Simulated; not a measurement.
Level of theory: DFT PBE, scalar-relativistic, plane waves, PAW. Settings: cutoff 420 eV, Γ-centred meshes spaced at most about 0.3 Å⁻¹, and about 0.25 Å⁻¹ or finer for metals (2π included), Gaussian smearing. No spin polarisation.

Each guess is relaxed in cell and atoms at zero pressure, on a coarse mesh first where it starts far from rest and then on a converged one. The steps can't lower the symmetry of the start, but it can rise. Energies are static (0 K, no zero-point motion).

Two unrelaxed guesses for CaAl4O:

A.

```cif
data_structure
_symmetry_space_group_name_H-M 'F-43m'
_symmetry_Int_Tables_number 216
_cell_length_a 7.1104
_cell_length_b 7.1104
_cell_length_c 7.1104
_cell_angle_alpha 90.000
_cell_angle_beta 90.000
_cell_angle_gamma 90.000
_cell_volume 359.48
loop_
_atom_site_label
_atom_site_type_symbol
_atom_site_symmetry_multiplicity
_atom_site_Wyckoff_symbol
_atom_site_fract_x
_atom_site_fract_y
_atom_site_fract_z
_atom_site_occupancy
Ca1 Ca 4 a 0.00000 0.00000 0.00000 1
Al1 Al 16 e 0.62416 0.12416 0.87584 1
O1 O 4 d 0.25000 0.25000 0.75000 1
```

B.

```cif
data_structure
_symmetry_space_group_name_H-M 'P4/mmm'
_symmetry_Int_Tables_number 123
_cell_length_a 4.3936
_cell_length_b 4.3936
_cell_length_c 6.1955
_cell_angle_alpha 90.000
_cell_angle_beta 90.000
_cell_angle_gamma 90.000
_cell_volume 119.59
loop_
_atom_site_label
_atom_site_type_symbol
_atom_site_symmetry_multiplicity
_atom_site_Wyckoff_symbol
_atom_site_fract_x
_atom_site_fract_y
_atom_site_fract_z
_atom_site_occupancy
Ca1 Ca 1 d 0.50000 0.50000 0.50000 1
Al1 Al 4 i 0.50000 0.00000 0.74904 1
O1 O 1 a 0.00000 0.00000 0.00000 1
```

Question: Which guess leads to the lower structure, and by how much?

Answer: B ends lower, by 251 meV/atom. A: F-43m at 15.0 Å³/atom → F-43m at 19.2 Å³/atom; B: P4/mmm at 19.9 Å³/atom → P4/mmm at 20.0 Å³/atom. The shortest distance is 2.71 Å (Al–Al) in the end of A and 2.43 Å (Al–O) in the end of B. End of A. Conventional cell: a = 7.719 Å. Ca is surrounded by 12 Al at 3.20 Å and 4 O at 3.34 Å; around Al lie 6 Al at 2.71–2.74 Å, 3 Ca at 3.20 Å and 3 O at 3.20 Å; O has 12 Al at 3.20 Å and 4 Ca at 3.34 Å. End of B. Conventional cell: a = 3.903 Å, c = 7.890 Å. Around Ca lie 8 Al at 3.17 Å and 4 Ca at 3.90 Å; around Al lie 2 O at 2.43 Å, 5 Al at 2.76–2.88 Å and 2 Ca at 3.17 Å; O is surrounded by 8 Al at 2.43 Å.

Ends held by symmetry can be saddle points. Neither end is the lowest form computed: that has space group Pm (No. 6) and lies 0.66 eV/atom below the better end. A magnetic state wasn't ruled out in cells without spin, among them P4/mmm, F-43m. Some structure types and database cells were kept out of the candidates from the start, so a known form may be missing.
